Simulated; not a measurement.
## Charge transition levels of B started on a Si site in α-quartz SiO2

Supercell of 72 atoms (a = 9.902 Å, b = 9.902 Å, c = 10.886 Å, α = 90.00°, β = 90.00°, γ = 120.00°), the single k point (¼, ¼, ¼) without its symmetry partners, the program with PAW and plane waves, without spin–orbit coupling. Each charge state was relaxed with PBEsol; other functionals are single points on PBEsol atoms unless said otherwise; where several starts ran, each row takes the lowest. The valence top and gap of the host come from its small cell on a dense mesh, with the band extrema sought between the mesh points, lined up by the mean potential. Energies hold the monopole and alignment terms (assumed dielectric constant 4.5) and put the Fermi level at the host's valence top.

PBEsol (host gap 5.72 eV):

```
charge  energy less that of q = 0 (eV)  moment (μB)  nearest atoms to the placed atom or the middle of the vacant sites (Å)
     0                           0.000          1.0                                          O 1.46, O 1.46, O 1.47, O 1.47
    −1                           0.973  0 (no spin)                                          O 1.47, O 1.47, O 1.48, O 1.48
```

Where do the PBEsol transition levels lie? A level (q/q′) is [E(q′) − E(q)]/(q − q′).

Among the charges computed, from the valence top: (0/−1) at 0.97 eV.

With a host gap of 7.67 eV, estimate where HSE06 (atoms relaxed with HSE06) puts the levels of the charges 0, −1.

Among the charges computed, from the valence top: (0/−1) at 1.86 eV.

HSE06 (atoms relaxed with HSE06) (host gap 7.67 eV):

```
charge  energy less that of q = 0 (eV)  moment (μB)  nearest atoms to the placed atom or the middle of the vacant sites (Å)
     0                           0.000          1.0                                          O 1.37, O 1.37, O 1.37, O 2.39
    −1                           1.857  0 (no spin)                                          O 1.47, O 1.47, O 1.47, O 1.47
```

HSE06 (host gap 7.67 eV):

| charge | energy less that of q = 0 (eV) | moment (μB) | nearest atoms to the placed atom or the middle of the vacant sites (Å) |
| --- | --- | --- | --- |
| 0 | 0.000 | 1.0 | O 1.46, O 1.46, O 1.47, O 1.47 |
| −1 | 1.559 | 0 (no spin) | O 1.47, O 1.47, O 1.48, O 1.48 |

Where do the HSE06 transition levels lie? A level (q/q′) is [E(q′) − E(q)]/(q − q′).

Among the charges computed, from the valence top: (0/−1) at 1.56 eV.

By HSE06 the formation energies against the elements at the valence top are 5.09 eV (q = 0), 6.65 eV (q = −1). Which of these states is stable with the Fermi level 5.75 eV above the valence top?

E(q) + q·E_F gives 5.09 eV (q = 0), 0.90 eV (q = −1), so q = −1 (charges beyond the list could lie lower).

Semilocal functionals tend to spread a hole or an electron that a hybrid traps, and a hybrid on PBEsol atoms lacks the distortion that traps it.

Boron on the Si site is a deep acceptor: all three treatments put (0/−1) in the lower part of the gap, too far above the valence top for useful thermal hole generation. Boron brings one valence electron fewer than silicon, so the neutral centre has a hole in states of mainly O 2p character, and capturing an electron restores the electron count of the Si–O network.

The HSE06-relaxed structures show what deepens the level. In the neutral state boron keeps three short bonds of 1.37 Å while a fourth oxygen sits at 2.39 Å, effectively unbonded; the hole probably resides on that oxygen. In the negative state the four listed distances are equal at 1.47 Å. Relaxation within HSE06 stabilises the neutral state more than the anion, raising the level from 1.56 to 1.86 eV. The preference of small boron for threefold bonding thus assists hole trapping. The total moment fits one unpaired electron but doesn't locate it; spin density or hyperfine couplings would test the assignment.

Wall times, where recorded: PBEsol single point (5 runs, 2 to 72 atoms), 2.1 to 27 s each on 7 to 8 threads, plus one NVIDIA GB300 GPU for 3 of the runs; PBEsol relaxation (2 runs, 72 atoms), 6.8 to 14 s each on one NVIDIA GB200 or GB300 GPU, with 8 threads; HSE06 relaxation (4 runs, 72 atoms), 35 s to 4.6 min each on 7 to 8 threads, plus one NVIDIA GB200 or GB300 GPU for 3 of the runs; HSE06 single point (7 runs, 2 to 72 atoms), 3.9 s to 23 min each on 2 to 8 threads, plus one NVIDIA GB300 GPU for 3 of the runs. They ran on 2 to 8 threads of Arm Neoverse V2 (where recorded), plus one NVIDIA GB200 or GB300 GPU for 11 of the runs. Each time covers all that its run computed. Some machines were shared, and the program was a development build.
